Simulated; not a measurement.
**BeO: stress in a strained cell**

BeO is deformed so: z strained by +2 % at fixed volume. What stress and forces result, by LAPW, PAW and all-electron datasets made for the crystal?

Computed with an electronic-structure code (DFT LDA, scalar-relativistic, unless a step's input says otherwise).

## Step 1: The structure to begin with

It takes space group P6_3mc (No. 186, hexagonal). The conventional cell has a = 2.694 Å, b = 2.694 Å, c = 4.393 Å, α = 90.00°, β = 90.00°, γ = 120.00°. Be (site symmetry 3m) has 4 O at 1.65 Å as nearest neighbours. Around O (site symmetry 3m) lie 4 Be at 1.65 Å.

Coordinates:

```xyz
4
Lattice="2.6940 0.0000 0.0000 -1.3470 2.3331 0.0000 0.0000 0.0000 4.3930" Properties=species:S:1:pos:R:3 pbc="T T T"
Be    0.0000    1.5554    2.1965
Be    1.3470    0.7777    0.0000
O     0.0000    1.5554    3.8439
O     1.3470    0.7777    1.6474
```

Atoms are numbered in the order of the input: Be1, Be2, O3, O4.

## Step 2: The deformed structure

Space group P6_3mc before, P6_3mc after.

## Step 3: Full-potential LAPW

input.yaml reads:

```yaml
crystal:
  lattice:
    - [2.6674574808, 0.0, 0.0]
    - [-1.3337287404, 2.3100859419, 0.0]
    - [0.0, 0.0, 4.48086]
  atoms:
    - { symbol: Be, position: [0.3333333333, 0.6666666667, 0.5] }
    - { symbol: Be, position: [0.6666666667, 0.3333333333, 0.0] }
    - { symbol: O, position: [0.3333333333, 0.6666666667, 0.875] }
    - { symbol: O, position: [0.6666666667, 0.3333333333, 0.375] }
kpoints:
  mp_grid: { grid: [10, 10, 6] }
scf:
  occupations: { method: fermi_dirac, width: 0.01 }
hamiltonian:
  xc: lda
  pseudopotentials: { kind: all_electron, lapw: { basis_error: 0.001 } }
output:
  forces: true
  stress: true
  eigenvalues: true
```

Launch:

```
dft run input.yaml --threads 1 --pin off --max-ram 4096MiB --backend cpu --events-out ev --progress --plain --runs-dir out
```

## Step 4: PAW with frozen cores

Changes to input.yaml since step 3:

```diff
@@ -16,3 +16,3 @@
   xc: lda
-  pseudopotentials: { kind: all_electron, lapw: { basis_error: 0.001 } }
+  pseudopotentials: { kind: paw }
 output:
@@ -21 +21,2 @@
   eigenvalues: true
+  efg: { contact_densities: true }
```

## Step 5: Datasets made for this crystal

Changes to input.yaml since step 4:

```diff
@@ -16,3 +16,3 @@
   xc: lda
-  pseudopotentials: { kind: paw }
+  pseudopotentials: { kind: all_electron, datasets: crystal }
 output:
```

(Steps that only read results are left out.)

What does the calculation give? Wanted: pressure; largest shear or deviatoric stress.

As calculated:

| quantity | value |
| --- | --- |
| pressure | LAPW -7.76, PAW -7.80, crystal datasets -7.76 GPa |
| largest shear or deviatoric stress (LAPW) | 8.73 GPa |

**Reading.** The largest part of the stress beyond the pressure is 8.73 GPa in size, in the zz component; the atoms are carried along and not relaxed. No run of the undeformed cell stands beside it, so the pressure and stress hold what the given cell had before the change. PAW: stress within 0.04 GPa of LAPW. Crystal datasets: stress within 0.01 GPa of LAPW.

Cost: 3 timed runs behind this (inputs of 4 atoms) took 2.2 to 18 s of wall time each, on one thread of Arm Neoverse V2. The hosts were shared with other jobs. The program was a development build.
